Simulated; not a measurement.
A free-standing Janus 2H monolayer of TiOS at its r2SCAN geometry, run at 2 levels of theory. Spin-unpolarised throughout. Whether this structure exists isn't addressed.

The HSE06 input:
```yaml
crystal:
  lattice:
    - [3.0848127084, 0.0, 0.0]
    - [-1.5424063542, 2.6715261714, 0.0]
    - [0.0, 0.0, 29.9635167208]
  atoms:
    - { symbol: Ti, position: [0.3333333333, 0.6666666667, 0.3089729249] }
    - { symbol: O, position: [0.6666666667, 0.3333333333, 0.339107067] }
    - { symbol: S, position: [0.6666666667, 0.3333333333, 0.2530158391] }
  periodic: [true, true, false]
kpoints:
  mp_grid: { grid: [6, 6, 1] }
  band_path:
    path:
      - [0.0, 0.0, 0.0]
      - [0.5, 0.0, 0.0]
      - [0.3333333333, 0.3333333333, 0.0]
      - [0.4, 0.0, 0.0]
    npoints: 1
hamiltonian:
  xc: hse06
scf:
  occupations: { method: fixed }
  n_extra_bands: 4
output:
  forces: true
  stress: true
  eigenvalues: true
```

Main results, then, where recorded, the levels near the gap in eV from the Fermi energy (columns number the bands from 0), one row a point of the path (Γ, M, K, Γ–M (0.80)):
```
Crystal: 3 atoms, lattice volume = 246.934 Å³
Symmetry: 6 space group operations
Space group: P3m1 (ITA 156)
```
```
Basis set: ecut = 420 eV, 4805 PW (Γ)
k-points: 7 of 36 (time reversal used)
Exchange kernel: α = 0.2500, screened, ω = 0.2079 Å⁻¹, Wigner–Seitz truncation, v(0) = 1043.6318 eV·Å³, q-mesh 6×6×1
hybrid outer 1: dexx = +2.403e-2 eV, tail = 5.32e-5 eV
hybrid outer 2: dexx = +2.734e-6 eV, tail = 2.34e-8 eV, Δε = 1.65e-3 eV, ΔF = 2.48e-2 eV/Å
hybrid outer 3: dexx = +5.588e-9 eV, tail = 3.96e-10 eV, Δε = 9.47e-5 eV, ΔF = 2.62e-4 eV/Å
hybrid SCF converged: 3 outer / 21 inner (+8 warm-up)
Free energy (F): -3972.034430 eV
Fermi energy:    -6.876204 eV
--- Forces (eV/Å), atoms counted from 1 ---
  atom   1  Ti      0.00000      0.00000    -0.12419
  atom   2  O       0.00000      0.00000    -0.23539
  atom   3  S       0.00000      0.00000      0.35961
--- 2D stress c σ (N/m, compression-positive) ---
       -0.980429       0.000000       0.000000
        0.000000      -0.980429       0.000000
        0.000000       0.000000       0.000000
  P = ½ c Tr σ = -0.9804 N/m
```
```tsv
band_7	band_8	band_9	band_10	band_11	band_12	band_13	band_14
-5.224	-5.224	-2.077	0.000	0.000	3.446	4.186	4.186
-5.070	-4.856	-4.641	-1.227	-0.803	1.692	3.809	3.838
-5.042	-4.655	-4.283	-3.383	-1.185	1.566	3.401	4.442
-4.958	-4.870	-4.385	-1.279	-0.784	1.673	3.843	3.855
```

HSE06 gives an indirect gap of 1.57 eV, from Γ to K; the least direct gap is 2.46 eV at Γ–M (0.80 of the way from Γ).

PBE0. Against the first input these blocks differ (the band path and keys that only write files left aside):
```yaml
hamiltonian:
  xc: pbe0
```

```
Basis set: ecut = 420 eV, 4805 PW (Γ)
k-points: 7 of 36 (time reversal used)
Exchange kernel: α = 0.2500, full range, Wigner–Seitz truncation, v(0) = 14288.5241 eV·Å³, q-mesh 6×6×1
hybrid outer 1: dexx = +3.559e-2 eV, tail = 7.51e-5 eV
hybrid outer 2: dexx = +7.612e-6 eV, tail = 3.92e-8 eV, Δε = 2.08e-3 eV, ΔF = 2.27e-2 eV/Å
hybrid outer 3: dexx = +8.928e-9 eV, tail = 5.17e-10 eV, Δε = 7.87e-5 eV, ΔF = 3.72e-4 eV/Å
hybrid SCF converged: 3 outer / 23 inner (+8 warm-up)
Free energy (F): -3972.540067 eV
Fermi energy:    -7.249449 eV
--- Forces (eV/Å), atoms counted from 1 ---
  atom   1  Ti      0.00000      0.00000    -0.15358
  atom   2  O       0.00000      0.00000    -0.23497
  atom   3  S       0.00000      0.00000      0.38850
--- 2D stress c σ (N/m, compression-positive) ---
       -0.993079       0.000000       0.000000
        0.000000      -0.993079       0.000000
        0.000000       0.000000       0.000000
  P = ½ c Tr σ = -0.9931 N/m
```
```tsv
band_7	band_8	band_9	band_10	band_11	band_12	band_13	band_14
-5.264	-5.264	-2.110	0.000	0.000	4.196	4.920	4.920
-5.113	-4.895	-4.680	-1.250	-0.800	2.420	4.560	4.582
-5.082	-4.692	-4.327	-3.417	-1.206	2.306	4.150	5.184
-4.999	-4.909	-4.423	-1.303	-0.782	2.401	4.592	4.599
```

The PBE0 gap is indirect, 2.31 eV (Γ to K), below the direct gap of 3.18 eV at Γ–M (0.80 of the way from Γ). With the atoms held, the mean in-plane stress is -1.0 N/m (compression positive). (The program warns that its thresholds are loose for a hybrid's stress.)

Totals of different functionals can't be compared.

The meshes of the hybrids are coarse, so their gaps aren't converged to the digits shown.

Wall times with 3 atoms in the input: PBE band structure, 3.5 s; r2SCAN relaxation, 18 s; PBE relaxation, 19 s; PBE0 single point, 57 s; HSE06 single point, 57 s. They ran on 4 threads of Intel Xeon Platinum 8488C (Sapphire Rapids). Launch command: `dft run input.yaml --threads 4 --pin off --max-ram 5529MiB --backend cpu --events-out ev --progress --plain --runs-dir out`. The times give a sense of scale, and aren't a controlled comparison. The hosts were shared, so the times are rough. The program was a development build.
